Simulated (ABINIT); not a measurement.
# TePt (F-43m) in ABINIT: single point with PBE

Aim: the single point of TePt with PBE.

Program: ABINIT 10.8.3 (patched build). These are calculated values, not measurements. Logs are shortened: lines on timing, memory, paths and dates and some standing lists are left out, and cuts for length are marked. The log counts tension as positive stress, the text compression.

## Step 1: The crystal as given

It takes space group F-43m (No. 216, cubic). The conventional cell has a = 6.490 Å, b = 6.490 Å, c = 6.490 Å, α = 90.00°, β = 90.00°, γ = 90.00°. Pt (site symmetry -43m) has 4 Te at 2.81 Å as nearest neighbours. Around Te (site symmetry -43m) lie 4 Pt at 2.81 Å.

Measurements of this composition are mostly on another form, of space group No. 166.

## Step 2: Single point, PBE

run.abi

```
# Pseudopotentials
pp_dirpath "./"
pseudos "Pt.upf, Te.upf"

# Structure
acell 3*1.0
rprim
     0.0000000000     6.1322416823     6.1322416823
     6.1322416823     0.0000000000     6.1322416823
     6.1322416823     6.1322416823     0.0000000000
ntypat 2
znucl 78 52
natom 2
typat 1 2
xred
     0.0000000000     0.0000000000     0.0000000000
     0.2500000000     0.2500000000     0.2500000000

# Plane-wave basis
ecut 35.0

# k points
kptopt 1
ngkpt 5 5 5
nshiftk 1
shiftk 0.0 0.0 0.0

# Exchange and correlation
ixc 11

# Bands and occupations
nband 21
occopt 3
tsmear 0.05 eV

# SCF cycle
nstep 100
tolvrs 1.0e-10

# Output
iomode 3
prtwf 0
prteig 0
prtebands 0
enunit 2
prtden 1
prtvha 1
prtvclmb 1
prtpot 1
prtelf 1
```

Potentials or basis: PseudoDojo NC SR PBE v0.4.1 standard.

Run with:

```console
$ mpirun --bind-to none -np 4 abinit run.abi > log 2>&1
```

run.abo:

```text
.Version 10.8.3 of ABINIT
 Symmetries : space group F-4 3 m (#216); Bravais cF (face-center cubic)
================================================================================
 Values of the parameters that define the memory need of the present run
     intxc =       0    ionmov =       0      iscf =       7    lmnmax =       8
     lnmax =       8     mgfft =      48  mpssoang =       4    mqgrid =    3001
     natom =       2  nloc_mem =       1    nspden =       1   nspinor =       1
    nsppol =       1      nsym =      24    n1xccc =    2501    ntypat =       2
    occopt =       3   xclevel =       2
       mpw =        4588          nfft =      110592          nkpt =          10
================================================================================
================================================================================

--------------------------------------------------------------------------------
------------- Echo of variables that govern the present computation ------------
--------------------------------------------------------------------------------
 -outvars: echo values of preprocessed input variables --------
            acell      1.0000000000E+00  1.0000000000E+00  1.0000000000E+00 Bohr
              amu      1.95080000E+02  1.27600000E+02
             ecut      3.50000000E+01 Hartree
           enunit           2
              ixc          11
         kptrlatt        5    0    0      0    5    0      0    0    5
          kptrlen      4.33614968E+01
            natom           2
            nband          21
            ngfft          48      48      48
             nkpt          10
            nstep         100
             nsym          24
           ntypat           2
           occopt           3
        prtebands           0
           prteig           0
           prtelf           1
           prtpot           1
         prtvclmb           1
           prtvha           1
            prtwf           0
            rprim      0.0000000000E+00  6.1322416823E+00  6.1322416823E+00
                       6.1322416823E+00  0.0000000000E+00  6.1322416823E+00
                       6.1322416823E+00  6.1322416823E+00  0.0000000000E+00
          spgroup         216
           tolvrs      1.00000000E-10
           tsmear      1.83746611E-03 Hartree
            typat      1  2
           xangst      0.0000000000E+00  0.0000000000E+00  0.0000000000E+00
                       1.6225212739E+00  1.6225212739E+00  1.6225212739E+00
            xcart      0.0000000000E+00  0.0000000000E+00  0.0000000000E+00
                       3.0661208412E+00  3.0661208412E+00  3.0661208412E+00
             xred      0.0000000000E+00  0.0000000000E+00  0.0000000000E+00
                       2.5000000000E-01  2.5000000000E-01  2.5000000000E-01
            znucl       78.00000   52.00000

================================================================================

 chkinp: Checking input parameters for consistency.

================================================================================
== DATASET  1 ==================================================================

--- !DatasetInfo
iteration_state: {dtset: 1, }
dimensions: {natom: 2, nkpt: 10, mband: 21, nsppol: 1, nspinor: 1, nspden: 1, mpw: 4588, }
cutoff_energies: {ecut:  35.0, pawecutdg:  -1.0, }
electrons: {nelect:   3.40000000E+01, charge:   0.00000000E+00, occopt:   3.00000000E+00, tsmear:   1.83746611E-03, }
meta: {optdriver: 0, ionmov: 0, optcell: 0, iscf: 7, paral_kgb: 0, }
...

 Exchange-correlation functional for the present dataset will be:
  GGA: Perdew-Burke-Ernzerhof functional - ixc=11
  J.P.Perdew, K.Burke, M.Ernzerhof, PRL 77, 3865 (1996)

 Real(R)+Recip(G) space primitive vectors, cartesian coordinates (Bohr,Bohr^-1):
 R(1)=  0.0000000  6.1322417  6.1322417  G(1)= -0.0815363  0.0815363  0.0815363
 R(2)=  6.1322417  0.0000000  6.1322417  G(2)=  0.0815363 -0.0815363  0.0815363
 R(3)=  6.1322417  6.1322417  0.0000000  G(3)=  0.0815363  0.0815363 -0.0815363
 Unit cell volume ucvol=  4.6119839E+02 bohr^3
 Angles (23,13,12)=  6.00000000E+01  6.00000000E+01  6.00000000E+01 degrees

 getcut: wavevector=  0.0000  0.0000  0.0000  ngfft=  48  48  48
         ecut(hartree)=     35.000   => boxcut(ratio)=   2.07830

--- Pseudopotential description ------------------------------------------------
- pspini: atom type   1  psp file is ./Pt.upf
12 -101130 3 -1 1374                          pspcod,pspxc,lmax,lloc,mmax
     nproj     2     2     2     2

- pspini: atom type   2  psp file is ./Te.upf
12 -101130 2 -1 1294                          pspcod,pspxc,lmax,lloc,mmax
     nproj     2     2     2     0

   2.15104650E+03                                ecore*ucvol(ha*bohr**3)
--------------------------------------------------------------------------------

================================================================================

--- !BeginCycle
iteration_state: {dtset: 1, }
solver: {iscf: 7, nstep: 100, nline: 4, wfoptalg: 0, }
tolerances: {tolvrs: 1.00E-10, }
...

     iter   Etot(hartree)      deltaE(h)  residm     vres2
 ETOT  1  -235.17576766187    -2.352E+02 1.604E-01 2.595E+02
 ETOT  2  -235.24634065984    -7.057E-02 8.338E-03 1.267E+03
 ETOT  3  -235.42504639448    -1.787E-01 4.760E-03 6.585E+01
 ETOT  4  -235.43446900017    -9.423E-03 2.276E-03 1.317E+00
 ETOT  5  -235.43465368674    -1.847E-04 1.110E-03 1.650E-01
 ETOT  6  -235.43467065316    -1.697E-05 4.543E-04 3.749E-02
 ETOT  7  -235.43467552311    -4.870E-06 2.709E-04 8.834E-04
 ETOT  8  -235.43467563485    -1.117E-07 9.768E-05 3.039E-05
 ETOT  9  -235.43467563905    -4.208E-09 6.273E-05 1.714E-07
 ETOT 10  -235.43467563907    -1.899E-11 4.460E-05 4.896E-09
 ETOT 11  -235.43467563907     4.349E-12 1.430E-05 1.998E-10
 ETOT 12  -235.43467563907    -5.969E-12 2.043E-05 1.672E-11

 At SCF step   12       vres2   =  1.67E-11 < tolvrs=  1.00E-10 =>converged.

 Compute ELF
--------------------------------------------------------------------------------

 Compute kinetic energy density

 Compute gradient of the electron density
 Electron Localization Function (ELF) [min:0;max:1]
)     Maximum=    7.9185E-01  at reduced coord.    0.0833    0.9167    0.9167
)     Minimum=    0.0000E+00  at reduced coord.    0.2500    0.2500    0.2500
   Integrated=    1.2012E+02

--------------------------------------------------------------------------------
 End of ELF section

 Cartesian components of stress tensor (hartree/bohr^3)
  sigma(1 1)=  3.65208288E-04  sigma(3 2)=  0.00000000E+00
  sigma(2 2)=  3.65208288E-04  sigma(3 1)=  0.00000000E+00
  sigma(3 3)=  3.65208288E-04  sigma(2 1)=  0.00000000E+00

--- !ResultsGS
iteration_state: {dtset: 1, }
comment   : Summary of ground state results
lattice_vectors:
- [  0.0000000,   6.1322417,   6.1322417, ]
- [  6.1322417,   0.0000000,   6.1322417, ]
- [  6.1322417,   6.1322417,   0.0000000, ]
lattice_lengths: [   8.67230,    8.67230,    8.67230, ]
lattice_angles: [ 60.000,  60.000,  60.000, ] # degrees, (23, 13, 12)
lattice_volume:   4.6119839E+02
convergence: {deltae: -5.969E-12, res2:  1.672E-11, residm:  2.043E-05, diffor: null, }
etotal    :  -2.35434676E+02
entropy   :   0.00000000E+00
fermie    :   1.54008482E-01
cartesian_stress_tensor: # hartree/bohr^3
- [  3.65208288E-04,   0.00000000E+00,   0.00000000E+00, ]
- [  0.00000000E+00,   3.65208288E-04,   0.00000000E+00, ]
- [  0.00000000E+00,   0.00000000E+00,   3.65208288E-04, ]
pressure_GPa:  -1.0745E+01
xred      :
- [  0.0000E+00,   0.0000E+00,   0.0000E+00, Pt]
- [  2.5000E-01,   2.5000E-01,   2.5000E-01, Te]
cartesian_forces: # hartree/bohr
- [ -0.00000000E+00,  -0.00000000E+00,  -0.00000000E+00, ]
- [ -0.00000000E+00,  -0.00000000E+00,  -0.00000000E+00, ]
force_length_stats: {min:   0.00000000E+00, max:   0.00000000E+00, mean:   0.00000000E+00, }
...

 Integrated electronic density in atomic spheres:
 ------------------------------------------------
 Atom  Sphere_radius  Integrated_density
    1        2.00000         14.49812874
    2        2.00000         11.83833184
================================================================================

 ----iterations are completed or convergence reached----

 Mean square residual over all n,k,spin=   11.935E-08; max=  20.431E-06
 reduced coordinates (array xred) for    2 atoms
       0.000000000000      0.000000000000      0.000000000000
       0.250000000000      0.250000000000      0.250000000000
 rms dE/dt=  0.0000E+00; max dE/dt=  0.0000E+00; dE/dt below (all hartree)
    1       0.000000000000      0.000000000000      0.000000000000
    2       0.000000000000      0.000000000000      0.000000000000

 cartesian coordinates (angstrom) at end:
    1      0.00000000000000     0.00000000000000     0.00000000000000
    2      1.62252127391058     1.62252127391058     1.62252127391058

 cartesian forces (hartree/bohr) at end:
    1     -0.00000000000000    -0.00000000000000    -0.00000000000000
    2     -0.00000000000000    -0.00000000000000    -0.00000000000000
 frms,max,avg= 0.0000000E+00 0.0000000E+00   0.000E+00  0.000E+00  0.000E+00 h/b

 cartesian forces (eV/Angstrom) at end:
    1     -0.00000000000000    -0.00000000000000    -0.00000000000000
    2     -0.00000000000000    -0.00000000000000    -0.00000000000000
 frms,max,avg= 0.0000000E+00 0.0000000E+00   0.000E+00  0.000E+00  0.000E+00 e/A
 length scales=  1.000000000000  1.000000000000  1.000000000000 bohr
              =  0.529177210544  0.529177210544  0.529177210544 angstroms
 Fermi (or HOMO) energy (hartree) =   0.15401   Average Vxc (hartree)=  -0.34079
 Eigenvalues (hartree) for nkpt=  10  k points:
 kpt#   1, nband= 21, wtk=  0.00800, kpt=  0.0000  0.0000  0.0000 (reduced coord)
  -3.43449   -1.74959   -1.74959   -1.74959   -1.21314   -1.21314   -1.21314   -1.21305
  -1.21305   -0.27379    0.01749    0.01749    0.01749    0.08064    0.08064    0.18671
   0.21865    0.21865    0.21865    0.35795    0.35795
      occupation numbers for kpt#   1
   2.00000    2.00000    2.00000    2.00000    2.00000    2.00000    2.00000    2.00000
   2.00000    2.00000    2.00000    2.00000    2.00000    2.00000    2.00000    0.00000
   0.00000    0.00000    0.00000    0.00000    0.00000
 prteigrs : prtvol=0 or 1, do not print more k-points.

 Fermi (or HOMO) energy (eV) =   4.19078   Average Vxc (eV)=  -9.27344
 Eigenvalues (   eV  ) for nkpt=  10  k points:
 kpt#   1, nband= 21, wtk=  0.00800, kpt=  0.0000  0.0000  0.0000 (reduced coord)
 -93.45722  -47.60876  -47.60876  -47.60876  -33.01115  -33.01115  -33.01115  -33.00877
 -33.00877   -7.45031    0.47589    0.47589    0.47589    2.19444    2.19444    5.08067
   5.94990    5.94990    5.94990    9.74041    9.74041
 prteigrs : prtvol=0 or 1, do not print more k-points.

--- !EnergyTerms
iteration_state     : {dtset: 1, }
comment             : Components of total free energy in Hartree
kinetic             :  9.42587113970917E+01
hartree             :  6.74051390839136E+01
xc                  : -4.82940618323474E+01
Ewald energy        : -1.27242829108112E+02
psp_core            :  4.66403729703178E+00
local_psp           : -2.04573942709469E+02
non_local_psp       : -2.16508814714277E+01
internal            : -2.35433827343319E+02
'-kT*entropy'       : -8.48295754610684E-04
total_energy        : -2.35434675639073E+02
total_energy_eV     : -6.40650389451208E+03
band_energy         : -2.91012429905329E+01
...

 Cartesian components of stress tensor (hartree/bohr^3)
  sigma(1 1)=  3.65208288E-04  sigma(3 2)=  0.00000000E+00
  sigma(2 2)=  3.65208288E-04  sigma(3 1)=  0.00000000E+00
  sigma(3 3)=  3.65208288E-04  sigma(2 1)=  0.00000000E+00

-Cartesian components of stress tensor (GPa)         [Pressure= -1.0745E+01 GPa]
- sigma(1 1)=  1.07447988E+01  sigma(3 2)=  0.00000000E+00
- sigma(2 2)=  1.07447988E+01  sigma(3 1)=  0.00000000E+00
- sigma(3 3)=  1.07447988E+01  sigma(2 1)=  0.00000000E+00

== END DATASET(S) ==============================================================
================================================================================

 -outvars: echo values of variables after computation  --------
            acell      1.0000000000E+00  1.0000000000E+00  1.0000000000E+00 Bohr
           etotal     -2.3543467564E+02
            fcart     -0.0000000000E+00 -0.0000000000E+00 -0.0000000000E+00
                      -0.0000000000E+00 -0.0000000000E+00 -0.0000000000E+00
            rprim      0.0000000000E+00  6.1322416823E+00  6.1322416823E+00
                       6.1322416823E+00  0.0000000000E+00  6.1322416823E+00
                       6.1322416823E+00  6.1322416823E+00  0.0000000000E+00
           strten      3.6520828782E-04  3.6520828782E-04  3.6520828782E-04
                       0.0000000000E+00  0.0000000000E+00  0.0000000000E+00
           xangst      0.0000000000E+00  0.0000000000E+00  0.0000000000E+00
                       1.6225212739E+00  1.6225212739E+00  1.6225212739E+00
             xred      0.0000000000E+00  0.0000000000E+00  0.0000000000E+00
                       2.5000000000E-01  2.5000000000E-01  2.5000000000E-01
 Calculation completed.
```

Run time: 13 s. Hardware: 4 MPI ranks of Arm Neoverse V2, shared host; peak memory 0.36 GiB.

Results:

- Free energy: -6406.5039 eV
- Band gap on the k mesh: none (metal or under the smearing width)
- Valence electrons inside the program's atomic spheres: Pt 14.50; Te 11.84

Caveat: the cutoff is too short for stress, so the log's stress isn't used.
